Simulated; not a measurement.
# Kick test of a cell of BeZn3Te4

The cell was found from a structure generator's guess, not taken from experiment.

Theory: DFT PBE, scalar-relativistic, plane waves, PAW. Cutoff 420 eV; k points 6×6×6 on the computed 8-atom cell (Γ-centred); Gaussian smearing, width 0.02 eV; no spin polarisation.

The cell below (8 atoms, space group P-43m (No. 215)) is relaxed within its symmetry.

```
Be Zn Te
1.0
     6.04827    0.00000    0.00000
     0.00000    6.04827    0.00000
     0.00000    0.00000    6.04827
Be Zn Te
1 3 4
Direct
  0.50000 0.50000 0.50000
  0.00000 0.00000 0.50000
  0.00000 0.50000 0.00000
  0.50000 0.00000 0.00000
  0.26230 0.26230 0.26230
  0.26230 0.73770 0.73770
  0.73770 0.26230 0.73770
  0.73770 0.73770 0.26230
```

For the test it was strained at random (σ = 1.5 % a component), the atoms were moved at random (σ = 0.10 Å), and all was relaxed again on a coarse 2×2×2 mesh (in the run’s order of axes) with 0.10 eV smearing, with no symmetry imposed.

These runs have no spin–orbit coupling, which can matter for Te.

Question: Does it come back?

Answer: It returns, within 1 meV/atom of the unmoved cell on that mesh and with the same symmetry when read at 0.1 Å. No instability shows in this cell; modes of other wave vectors, which need another repeat, aren't tested.

Wall times with 8 atoms in the input, where recorded: PBE single point, 8.4 s; PBE cell relaxation (2 runs), 73 s to 1.8 min each. They ran on one thread of Intel Xeon at 2.5 GHz (Skylake/Cascade Lake). Each time covers all that its run computed. The hosts were shared with other jobs. The program was a development build.
